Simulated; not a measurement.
# RuN: LDA, GGA and meta-GGA on one cell, part 2 of 2

How much do pressure and electronic structure of RuN hang on the functional? The cell is held and solved under LDA, PBEsol, r²SCAN. Some runs scale the volume too.

Several functionals; a cell built from a prototype (rocksalt type), not taken from measurement.

### Step 10. r²SCAN, LAPW

input.yaml reads:

```yaml
crystal:
  lattice:
    - [0.0, 2.1526259988, 2.1526259988]
    - [2.1526259988, 0.0, 2.1526259988]
    - [2.1526259988, 2.1526259988, 0.0]
  atoms:
    - { symbol: Ru, position: [0.0, 0.0, 0.0] }
    - { symbol: "N", position: [0.5, 0.5, 0.5] }
kpoints:
  mp_grid: { grid: [14, 14, 14] }
  band_path:
    path:
      - [0.0, 0.0, 0.0]
      - [0.5, 0.0, 0.5]
      - [0.625, 0.25, 0.625]
      - [0.375, 0.375, 0.75]
      - [0.0, 0.0, 0.0]
      - [0.5, 0.5, 0.5]
      - [0.5, 0.25, 0.75]
      - [0.5, 0.0, 0.5]
    npoints: 5
scf:
  occupations: { method: fermi_dirac, width: 0.08 }
hamiltonian:
  xc: r2scan
  pseudopotentials: { kind: all_electron, lapw: { basis_error: 0.0005 } }
output:
  forces: true
  stress: true
  eigenvalues: true
```

Output, cut to the lines that bear on the results:

```text
LAPW: plane waves up to 9.881 Å⁻¹, error target 5.0e-4 eV per atom; small_component_spin mean_spin; N in spheres of 0.954 Å, 7 of its electrons in bands, Dirac shells []; Ru in spheres of 1.198 Å, 34 of its electrons in bands, Dirac shells []
[...]
Pseudopotentials: kind: all_electron
Pseudopotential: Ru, LAPW, valence charge 34, Koelling and Harmon's equation, gaussian nucleus
Pseudopotential: N, LAPW, valence charge 7, Koelling and Harmon's equation, gaussian nucleus
Functional definition: r2SCAN
[...]
Crystal: 2 atoms, lattice volume = 19.950 Å³
Basis set: ecut = 371.972313419685 eV, 331 PW (Γ), exchange–correlation at level 3
Bands: 25, of which v1, the nominal top of the filled ones, is band 21 counted from 1 (20 counted from 0)
Symmetry: 48 space group operations
Space group: Fm-3m (ITA 225), of the structure as read, at distance tolerance 2.7e-5 Å
k-points: 104 of 2744
[...]
the basis was enlarged: its passes take 7.7 MiB over the memory plan, 1 of 1 planned eigensolver slots
[...]
SCF iter  10: F=-124802.322168 eV  HF=-124802.322168 eV  |F-HF|=4.51e-9  |Δ(HF+E_count)|=   2.12e-8  Δρ=5.45e-6  dr2=6.23e-9  dr2_τ=6.31e-10  ethr=2.37e-10  ⟨swp⟩=2.0  Hψ=7735  notcnv=0
[...]
NSCF: frozen V_eff on 36 k-points
SCF converged after 10 iterations
Free energy (F): -124802.322168 eV
[...]
E sigma→0 (E₀):  -124802.285572 eV
Entropy (-TS):   -0.073192 eV (-36.596 meV/atom)
Fermi energy:    21.614293 eV
[...]
--- Forces (eV/Å), atoms counted from 1 ---
  atom   1  Ru    -0.00000000     0.00000000    -0.00000000
  atom   2  N      0.00000000    -0.00000000    -0.00000000
[...]
--- Stress (GPa, compression-positive) ---
       -3.988298      -0.000000       0.000000
       -0.000000      -3.988298       0.000000
        0.000000       0.000000      -3.988298
  P = ⅓ Tr σ = -3.9883 GPa (-39.883 kbar)
--- Band table (eV; the first three rows and the last of 104) ---
[... band rows left out ...]
[...]
```

It took 53 s on 1 thread, shared host.

In short: pressure -3.99 GPa; no gap.

### Step 11. r²SCAN, PAW

Edit input.yaml of step 10 so:

```diff
@@ -25,3 +25,3 @@
   xc: r2scan
-  pseudopotentials: { kind: all_electron, lapw: { basis_error: 0.0005 } }
+  pseudopotentials: { kind: paw }
 output:
@@ -30 +30,2 @@
   eigenvalues: true
+  efg: { contact_densities: true }
```

Output, cut to the lines that bear on the results:

```text
Ru: output.efg is read without spin–orbit coupling, which moves field gradients at and beside such atoms by some per cent and up to a factor of two; PAW files take it under magnetization.noncollinear and magnetization.spin_orbit
[...]
Pseudopotentials: kind: paw
Pseudopotential: Ru, paw, valence charge 16, recommended cutoff 500 eV (meta_gga)
Pseudopotential: N, paw, valence charge 5, recommended cutoff 500 eV (meta_gga)
Functional definition: r2SCAN
[...]
Crystal: 2 atoms, lattice volume = 19.950 Å³
Basis set: ecut = 500 eV, 531 PW (Γ), exchange–correlation on 96×96×96 points (64 copies of the dense FFT grid, shifted against one another)
Bands: 15, of which v1, the nominal top of the filled ones, is band 11 counted from 1 (10 counted from 0)
Symmetry: 48 space group operations
Space group: Fm-3m (ITA 225), of the structure as read, at distance tolerance 2.7e-5 Å
k-points: 104 of 2744
[...]
--- Forces (eV/Å), atoms counted from 1 ---
  atom   1  Ru    -0.00000000     0.00000000    -0.00000000
  atom   2  N      0.00000000     0.00000000    -0.00000000
[...]
--- Stress (GPa, compression-positive) ---
       -3.835413       0.000000      -0.000000
        0.000000      -3.835413       0.000000
       -0.000000       0.000000      -3.835413
  P = ⅓ Tr σ = -3.8354 GPa (-38.354 kbar)
--- PAW observables at the nuclei: V_zz in 10²¹ V/m², potentials from the cell's mean, atoms counted from 1 ---
  atom   1  Ru V_zz =    -0.000000   η = 0.0000   by run symmetry: forbidden
            electrostatic potential = -6800.876060 V   contact ρ = 718949.961373 e/Å³
  atom   2  N  V_zz =    -0.000000   η = 0.0000   by run symmetry: forbidden
            electrostatic potential = -525.114390 V   contact ρ = 1411.842198 e/Å³
--- Band table (eV; the first three rows and the last of 104) ---
  k-point 0: bands = ["-55.3853", "-24.4835", "-24.4835", "-24.4835", "1.6877", "16.8782", "16.8782", "16.8782", "17.4325", "17.4325", "17.4325", "18.1847", "18.1847", "24.7576", "33.4117"]
[...]
```

Run time: 11 s. Hardware: 1 thread, shared host.

In short: pressure -3.84 GPa; no gap.

### Step 12. r²SCAN, LAPW, volume × 1.04

input.yaml reads:

```yaml
crystal:
  lattice:
    - [0.0, 2.1809532736, 2.1809532736]
    - [2.1809532736, 0.0, 2.1809532736]
    - [2.1809532736, 2.1809532736, 0.0]
  atoms:
    - { symbol: Ru, position: [0.0, 0.0, 0.0] }
    - { symbol: "N", position: [0.5, 0.5, 0.5] }
kpoints:
  mp_grid: { grid: [14, 14, 14] }
scf:
  occupations: { method: fermi_dirac, width: 0.08 }
hamiltonian:
  xc: r2scan
  pseudopotentials: { kind: all_electron, lapw: { basis_error: 0.0005 } }
output:
  forces: true
  stress: true
  eigenvalues: true
```

Output, cut to the lines that bear on the results:

```text
LAPW: plane waves up to 9.752 Å⁻¹, error target 5.0e-4 eV per atom; small_component_spin mean_spin; N in spheres of 0.967 Å, 7 of its electrons in bands, Dirac shells []; Ru in spheres of 1.214 Å, 32 of its electrons in bands, Dirac shells []
[...]
Pseudopotentials: kind: all_electron
Pseudopotential: Ru, LAPW, valence charge 32, Koelling and Harmon's equation, gaussian nucleus
Pseudopotential: N, LAPW, valence charge 7, Koelling and Harmon's equation, gaussian nucleus
Functional definition: r2SCAN
[...]
Crystal: 2 atoms, lattice volume = 20.748 Å³
Basis set: ecut = 362.35153734055194 eV, 331 PW (Γ), exchange–correlation at level 3
Bands: 24, of which v1, the nominal top of the filled ones, is band 20 counted from 1 (19 counted from 0)
Symmetry: 48 space group operations
Space group: Fm-3m (ITA 225), of the structure as read, at distance tolerance 2.7e-5 Å
k-points: 104 of 2744
[...]
the basis was enlarged: its passes take 7.7 MiB over the memory plan, 1 of 1 planned eigensolver slots
[...]
SCF iter  10: F=-124802.274152 eV  HF=-124802.274152 eV  |F-HF|=2.95e-8  |Δ(HF+E_count)|=   2.80e-7  Δρ=9.80e-6  dr2=2.42e-8  dr2_τ=5.50e-8  ethr=2.48e-9  ⟨swp⟩=2.0  Hψ=7425  notcnv=0
[...]
SCF converged after 10 iterations
Free energy (F): -124802.274152 eV
[...]
E sigma→0 (E₀):  -124802.236334 eV
Entropy (-TS):   -0.075635 eV (-37.817 meV/atom)
Fermi energy:    20.538484 eV
[...]
--- Forces (eV/Å), atoms counted from 1 ---
  atom   1  Ru    -0.00000000     0.00000000    -0.00000000
  atom   2  N      0.00000000     0.00000000    -0.00000000
[...]
--- Stress (GPa, compression-positive) ---
      -14.874235      -0.000000       0.000000
       -0.000000     -14.874235      -0.000000
        0.000000      -0.000000     -14.874235
  P = ⅓ Tr σ = -14.8742 GPa (-148.742 kbar)
--- Band table (eV; the first three rows and the last of 104) ---
[... band rows left out ...]
[...]
```

Run time: 48 s. Hardware: 1 thread, shared host.

Result: pressure -14.87 GPa; no gap.

### Step 13. r²SCAN, PAW, volume × 1.04

Edit input.yaml of step 12 so:

```diff
@@ -14,3 +14,3 @@
   xc: r2scan
-  pseudopotentials: { kind: all_electron, lapw: { basis_error: 0.0005 } }
+  pseudopotentials: { kind: paw }
 output:
@@ -19 +19,2 @@
   eigenvalues: true
+  efg: { contact_densities: true }
```

Output, cut to the lines that bear on the results:

```text
Ru: output.efg is read without spin–orbit coupling, which moves field gradients at and beside such atoms by some per cent and up to a factor of two; PAW files take it under magnetization.noncollinear and magnetization.spin_orbit
[...]
Pseudopotentials: kind: paw
Pseudopotential: Ru, paw, valence charge 16, recommended cutoff 500 eV (meta_gga)
Pseudopotential: N, paw, valence charge 5, recommended cutoff 500 eV (meta_gga)
Functional definition: r2SCAN
[...]
Crystal: 2 atoms, lattice volume = 20.748 Å³
Basis set: ecut = 500 eV, 531 PW (Γ), exchange–correlation on 96×96×96 points (64 copies of the dense FFT grid, shifted against one another)
Bands: 15, of which v1, the nominal top of the filled ones, is band 11 counted from 1 (10 counted from 0)
Symmetry: 48 space group operations
Space group: Fm-3m (ITA 225), of the structure as read, at distance tolerance 2.7e-5 Å
k-points: 104 of 2744
[...]
--- Forces (eV/Å), atoms counted from 1 ---
  atom   1  Ru    -0.00000000     0.00000000    -0.00000000
  atom   2  N      0.00000000    -0.00000000     0.00000000
[...]
--- Stress (GPa, compression-positive) ---
      -14.732829      -0.000000       0.000000
       -0.000000     -14.732829       0.000000
        0.000000       0.000000     -14.732829
  P = ⅓ Tr σ = -14.7328 GPa (-147.328 kbar)
--- PAW observables at the nuclei: V_zz in 10²¹ V/m², potentials from the cell's mean, atoms counted from 1 ---
  atom   1  Ru V_zz =    -0.000000   η = 0.0000   by run symmetry: forbidden
            electrostatic potential = -6799.799212 V   contact ρ = 718947.875481 e/Å³
  atom   2  N  V_zz =    -0.000000   η = 0.0000   by run symmetry: forbidden
            electrostatic potential = -524.072739 V   contact ρ = 1412.112947 e/Å³
--- Band table (eV; the first three rows and the last of 104) ---
  k-point 0: bands = ["-56.3072", "-25.4153", "-25.4153", "-25.4153", "1.0558", "16.0659", "16.0659", "16.0659", "16.5911", "16.5911", "16.5911", "17.3058", "17.3058", "23.4440", "32.4650"]
[...]
```

Run time: 9.1 s. Hardware: 1 thread, shared host.

Read from it: pressure -14.73 GPa; no gap.

### Step 14. Comparison

| run | pressure (GPa) | SCF cycles, all passes |
| --- | --- | --- |
| LDA, LAPW | -17.56 | 11 |
| LDA, PAW | -17.58 | 6 |
| LDA, LAPW, volume × 1.04 | -27.36 | 11 |
| LDA, PAW, volume × 1.04 | -27.37 | 6 |
| PBEsol, LAPW | -11.06 | 11 |
| PBEsol, PAW | -10.99 | 6 |
| PBEsol, LAPW, volume × 0.96 | 1.80 | 11 |
| PBEsol, PAW, volume × 0.96 | 1.87 | 6 |
| r²SCAN, LAPW | -3.99 | 10 |
| r²SCAN, PAW | -3.84 | 6 |
| r²SCAN, LAPW, volume × 1.04 | -14.87 | 10 |
| r²SCAN, PAW, volume × 1.04 | -14.73 | 6 |

### Step 15. Outcome

What follows sums up all 2 parts.

```
                             quantity       value
                 pressure, LDA (LAPW)  -17.56 GPa
              pressure, PBEsol (LAPW)  -11.06 GPa
              pressure, r²SCAN (LAPW)   -3.99 GPa
   pressure, LDA, LAPW, volume × 1.04  -27.36 GPa
pressure, PBEsol, LAPW, volume × 0.96    1.80 GPa
pressure, r²SCAN, LAPW, volume × 1.04  -14.87 GPa
```

In words: At the same cell the pressure rises in the order LDA (-17.6 GPa) < PBEsol (-11.1 GPa) < r²SCAN (-4.0 GPa) (LAPW): the lower it is, the smaller the cell that the functional wants. A straight line through the two PBEsol volumes puts zero pressure near 9.63 Å³/atom. A straight line through the two r²SCAN volumes puts zero pressure near 9.83 Å³/atom. Over the pairs set side by side here (LDA, LDA, PBEsol, PBEsol, r²SCAN, r²SCAN), PAW stays within 0.15 GPa of LAPW. RuN has an odd count of electrons, so a run without spin can force a false metal and spoil its energy.
